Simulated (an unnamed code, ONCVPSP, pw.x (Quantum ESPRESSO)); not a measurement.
## pw.x on bcc Ra: one setting changed

Potential: optimised norm-conserving Vanderbilt (ONCV), ONCVPSP 4.0.1.1 (patched build), PBE; core [Xe] 4f14 5d10, reference 6s2 6p6 7s1; waves: 6s+7s: rc 3.05 bohr, ncon 4, nbas 8, qcut 4.9 1/bohr, 2 projectors; 6p: rc 2.90 bohr, ncon 4, nbas 8, qcut 4.8 1/bohr, 2 projectors, debl 3.7 Ha; d scattering state at 0.23 Ha: rc 2.95 bohr, ncon 4, nbas 7, qcut 3.5 1/bohr, 2 projectors, debl 3.2 Ha; local part: polynomial inside 2.75 bohr (lpopt 5, dvloc0 0 Ha); core correction: Teter function, fcfact 2, rcfact 1.45. In the d channel the program set the typed energies aside and used 0.050, 3.250 Ha.

The reference run (k-mesh 9³, cutoffs 50/200 Ry, Fermi–Dirac 0.01 Ry, mixing_beta 0.4, conv_thr 1e-9, no spin) gives 0.37 GPa at 68.232 Å³/atom, where all-electron LAPW gives 0.34 GPa. This run, with its own iteration cap, changes smearing to gauss.

```
&control
  calculation='scf', prefix='x', pseudo_dir='./', outdir='./tmp', tstress=.true., disk_io='none'
/
&system
  ibrav=0, nat=1, ntyp=1, ecutwfc=50, ecutrho=200, nbnd=12,
  occupations='smearing', smearing='gauss', degauss=0.01
/
&electrons
  conv_thr=1e-09, mixing_beta=0.4, electron_maxstep=60
/
ATOMIC_SPECIES
Ra 1.0 Ra.UPF
CELL_PARAMETERS angstrom
  -2.57420247 2.57420247 2.57420247
  2.57420247 -2.57420247 2.57420247
  2.57420247 2.57420247 -2.57420247
ATOMIC_POSITIONS crystal
Ra 0.0000 0.0000 0.0000
K_POINTS automatic
9 9 9 0 0 0
```

```bash
pw.x < Ra.scf.in > Ra.scf.out
```

Q: How does the run end?

A: It converges in 9 iterations; the free energy moves by +29.0 meV/atom and the pressure by -0.01 GPa. Gaussian smearing of the same width is narrower in effect than Fermi–Dirac, so its quadratic term in F is smaller.

```
Message from routine setup:
     using ibrav=0 with symmetry is DISCOURAGED, use correct ibrav instead
     lattice parameter (alat)  =       8.4256  a.u.
     unit-cell volume          =     460.4524 (a.u.)^3
     number of electrons       =        10.00
     number of Kohn-Sham states=           12
     kinetic-energy cutoff     =      50.0000  Ry
     charge density cutoff     =     200.0000  Ry
     scf convergence threshold =      1.0E-09
     Exchange-correlation= PBE
     number of k points=    35  Gaussian smearing, width (Ry)=  0.0100
     iteration #  1     ecut=    50.00 Ry     beta= 0.40
     total energy              =     -51.45923466 Ry
     estimated scf accuracy    <       0.35880137 Ry
     iteration #  2     ecut=    50.00 Ry     beta= 0.40
     total energy              =     -51.45825387 Ry
     estimated scf accuracy    <       0.04728068 Ry
     iteration #  3     ecut=    50.00 Ry     beta= 0.40
     total energy              =     -51.46687207 Ry
     estimated scf accuracy    <       0.00084687 Ry
     [... 3 iterations left out ...]
     iteration #  7     ecut=    50.00 Ry     beta= 0.40
     total energy              =     -51.46691660 Ry
     estimated scf accuracy    <       0.00000003 Ry
     iteration #  8     ecut=    50.00 Ry     beta= 0.40
     total energy              =     -51.46691661 Ry
     estimated scf accuracy    <       0.00000001 Ry
     iteration #  9     ecut=    50.00 Ry     beta= 0.40
     the Fermi energy is     6.0959 ev
!    total energy              =     -51.46691661 Ry
     estimated scf accuracy    <          1.9E-10 Ry
     smearing contrib. (-TS)   =      -0.00080852 Ry
     The total energy is F=E-TS. E is the sum of the following terms:
     one-electron contribution =     -11.29391946 Ry
     hartree contribution      =       7.60209727 Ry
     xc contribution           =     -10.36853730 Ry
     ewald contribution        =     -37.40574861 Ry
     convergence has been achieved in   9 iterations
          total   stress  (Ry/bohr**3)                   (kbar)     P=        3.63
     Message from routine punch:
     Nothing written, as per user request (disk_io='none')
```

The run took about 16 s on one core of a shared host (Neoverse-V1, 32 threads, 247 GiB, load 24).

Quantum ESPRESSO was version 7.5.
